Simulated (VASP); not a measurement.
# From an unnamed-code input to VASP: GaSb (strained wurtzite)

Unnamed-code input

```yaml
crystal:
  lattice:
    - [4.323638797, 0.0, 0.0]
    - [-2.1618193985, 3.744381035, 0.0]
    - [0.0, 0.0, 7.1911589219]
  atoms:
    - { symbol: Ga, position: [0.3333333333, 0.6666666667, 0.0010660117] }
    - { symbol: Ga, position: [0.6666666667, 0.3333333333, 0.5010660117] }
    - { symbol: Sb, position: [0.3333333333, 0.6666666667, 0.3739339883] }
    - { symbol: Sb, position: [0.6666666667, 0.3333333333, 0.8739339883] }
kpoints:
  mp_grid: { grid: [12, 12, 4] }
  band_path:
    path:
      - [0.0, 0.0, 0.0]
      - [0.5, 0.0, 0.0]
      - [0.3333333333, 0.3333333333, 0.0]
      - [0.0, 0.0, 0.5]
      - [0.5, 0.0, 0.5]
      - [0.3333333333, 0.3333333333, 0.5]
      - [0.0, 0.0, -0.020345]
    npoints: 1
hamiltonian:
  xc: pbe
scf:
  occupations: { method: fermi_dirac, width: 0.02 }
  n_extra_bands: 5
output:
  forces: true
  stress: true
  eigenvalues: true
```

Which VASP files do the same job?



INCAR

```
EDIFF = 1E-7
NELM = 120
ENCUT = 520
LREAL = .FALSE.
SIGMA = 0.02
GGA = PE
LCHARG = .FALSE.
LASPH = .TRUE.
ISMEAR = -1
PREC = Accurate
LWAVE = .FALSE.
NBANDS = 26
IBRION = -1
NSW = 0
ISIF = 2
```

KPOINTS

```
KPOINTS created by Atomic Simulation Environment
0
Gamma
12 12 4
0 0 0
```

KPOINTS_OPT

```
special points
7
Reciprocal
0.0000000000 0.0000000000 0.0000000000 1
0.5000000000 0.0000000000 0.0000000000 1
0.3333333333 0.3333333333 0.0000000000 1
0.0000000000 0.0000000000 0.5000000000 1
0.5000000000 0.0000000000 0.5000000000 1
0.3333333333 0.3333333333 0.5000000000 1
0.0000000000 0.0000000000 -0.0203450000 1
```

POSCAR

```
Ga Sb
 1.0000000000000000
     4.3236387970057795    0.0000000000000000    0.0000000000000000
    -2.1618193985028897    3.7443810349949946    0.0000000000000000
     0.0000000000000000    0.0000000000000000    7.1911589218999996
 Ga  Sb
   2   2
Cartesian
  0.0000000000000001  2.4962540233299961  0.0076658597258052
  2.1618193985028897  1.2481270116649981  3.6032453206758044
  0.0000000000000001  2.4962540233299961  2.6890187359866946
  2.1618193985028897  1.2481270116649981  6.2845981969366944
```

VASP ran with the recommended PBE PAW datasets (36 valence electrons in the cell). Other inputs would serve too.

```
                             unnamed       VASP
gap between bands v and c    0.00 eV    0.00 eV
         least direct gap    0.00 eV    0.00 eV
                 pressure    1.4 GPa    1.5 GPa
            largest force  0.01 eV/Å  0.01 eV/Å
```

Datasets and cutoffs are each program's own. VASP's cell holds 36 valence electrons and the unnamed code's 56. The unnamed code's stress includes a Pulay correction; VASP's doesn't.

The PBE single point behind this (4 atoms in its input) took 2.3 min (wall time) on one MPI rank of Intel Xeon Platinum 8488C. Launch command: `mpirun -np 1 vasp_std`. The host was shared, so the time is rough.
